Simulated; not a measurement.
**Which starts lead to the lowest Sr2NiS3 cell?**

All numbers below come from an electronic-structure code, DFT PBE, scalar-relativistic, plane waves, PAW. Each cell gets a short relaxation within its symmetry: 420 eV, a coarse mesh through Γ, smearing of 0.15 eV, at most 16 steps to 0.08 eV/Å and 0.8 GPa. Magnetic atoms start with parallel moments. Energies are free energies per atom, good to about 0.1 eV/atom between metallic cells, end volumes are rough, and groups of ends are read at 0.1 Å.

The candidates are structure types from databases with the species swapped and random cells on Wyckoff sites, with guessed sizes. Not shown: 9 further candidates, unfinished, in doubt or set aside.

| # | made from | sites | V start (Å³/atom) |
| --- | --- | --- | --- |
| 1 | random sites (P6mm) | Sr 2b; Ni 1a; S 3c | 24.4 |
| 2 | random sites (P4/mmm) | Sr 1a, 1b; Ni 1c; S 2f, 1d | 26.4 |
| 3 | NaCu2O3 cell (Cmmm) | Sr 4i; Ni 2d; S 4i, 2b | 24.2 |
| 4 | Dy2CuAg3 cell (P4mm) | Sr 1a, 1b; Ni 1b; S 1a, 1a, 1b | 23.5 |
| 5 | Pr3MgAl2 cell (P4/mmm) | Sr 2g; Ni 1a; S 2h, 1d | 28.4 |
| 6 | random sites (Cmmm) | Sr 4j; Ni 2b; S 4i, 2c | 23.1 |
| 7 | random sites (P-3m1) | Sr 2d; Ni 1b; S 3f | 28.2 |
| 8 | random sites (P4mm) | Sr 2c; Ni 1a; S 1a, 2c | 26.3 |
| 9 | random sites (P-6m2) | Sr 2g; Ni 1e; S 2h, 1b | 28.3 |
| 10 | Ho2Ga3Cu cell (P3m1) | Sr 1b, 1b; Ni 1a; S 1c, 1c, 1a | 23.2 |
| 11 | random sites (I4/mmm) | Sr 4d; Ni 2b; S 4e, 2a | 28.0 |

Task: What does the screen give?

Result: The lowest end, though stopped early, has space group Cmmm (No. 65) and 22.0 Å³/atom; only candidate 6 reaches it. The lowest start before relaxing, candidate 10, ends 0.31 eV/atom higher, so unrelaxed energies would have misled.

```csv
#,E start (eV/atom),E end (eV/atom),end group,V end (Å³/atom),finished,same end as
6,2.03,0.00,Cmmm,22.0,stopped early,-
4,0.70,0.11,P4mm,25.8,yes,-
11,0.89,0.23,I4/mmm,27.4,yes,-
10,0.52,0.31,P-6m2,21.6,yes,-
5,0.65,0.38,P4/mmm,21.5,yes,-
8,1.31,0.46,P4mm,29.0,yes,-
9,1.06,0.50,P-6m2,27.9,yes,-
7,0.91,0.64,P6/mmm,28.0,yes,-
1,1.55,0.66,P6/mmm,29.2,yes,7
3,2.09,0.66,Cmmm,25.7,yes,-
2,1.02,0.82,P4/mmm,35.4,yes,-
```

Energies count from the lowest end; groups are read at 0.1 Å. Cells stopped early, at the step cap or the time limit, are upper bounds. Ends are matched loosely, so a merged end can be a slightly distorted copy, and ends listed apart can be strained forms of one structure.

No Hubbard U is applied to the 3d shell of Ni. Other magnetic orders may lie lower. The runs shown took about 48 CPU minutes on Intel(R) Xeon(R) Processor @ 2.50GHz (Skylake/Cascade Lake), a shared host. Some structure types and database cells were kept out of the candidates from the start, so a known form may be missing.
